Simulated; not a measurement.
This input for YSi₂ in the AlB2-type structure was spoiled on purpose:

```yaml
crystal:
  lattice:
    - [4.105891888481, 2.886761777636e-11, 0.0]
    - [-2.052945944265, 3.555806680602, 0.0]
    - [0.0, 0.0, 3.9553751561]
  atoms:
    - { symbol: "Y", position: [0.0, 0.0, 0.0] }
    - { symbol: Si, position: [0.3333333333333, 0.6666666666667, 0.5] }
    - { symbol: Si, position: [0.6666666666667, 0.3333333333333, 0.5] }
basis:
  ecutwfc: 420
  ecutrho_ratio: 4
kpoints:
  mp_grid: { grid: [10, 10, 8] }
hamiltonian:
  XC: pbe
scf:
  occupations: { method: gaussian, width: 0.05 }
  max_iter: 80
output:
  forces: true
  stress: true
```

Launched as:
```sh
dft run input.yaml --threads 2 --pin off --max-ram 2662MiB --backend cpu --events-out ev --progress --plain --runs-dir out
```

Question: What is wrong with it?

Answer: A misspelt key. Against the sound input: hamiltonian.xc: "xc" → "XC" (the cap on iterations is only a precaution).

What the program printed:

```
Error: YAML parse error: error: line 16 column 3: unknown field `XC`, expected one of xc, dispersion, noncollinear_xc, pseudopotentials, hubbard, deformation_potential_offset, integrals
  --> <input>:16:3
   |
```

The input was refused before any iteration. Run time: 0.02 s on 2 threads of Arm Neoverse V1, on a shared host, peak memory 0.021 GiB. The run before the change (PBE, 420 eV, 10×10×8 mesh) gave:

| run | P (GPa) | gap on the mesh (eV) | cell moment (μB) | largest force component (eV/Å) |
| --- | --- | --- | --- | --- |
| sound | 0.0 | metal | – | 0.000 |

The Crystallography Open Database holds a cell of this formula and space group, from which this one stands far in volume, proportions or bonds. The database's entry of this formula in the relaxed cell's space group, P6/mmm, has axes of 3.830 × 3.830 × 4.140 Å and 17.53 Å³/atom (1967), the relaxed one 4.106 × 4.106 × 3.955 Å and 19.25.

Of that run: The cell is a metal with an odd number of electrons, and spin polarisation wasn't tried.
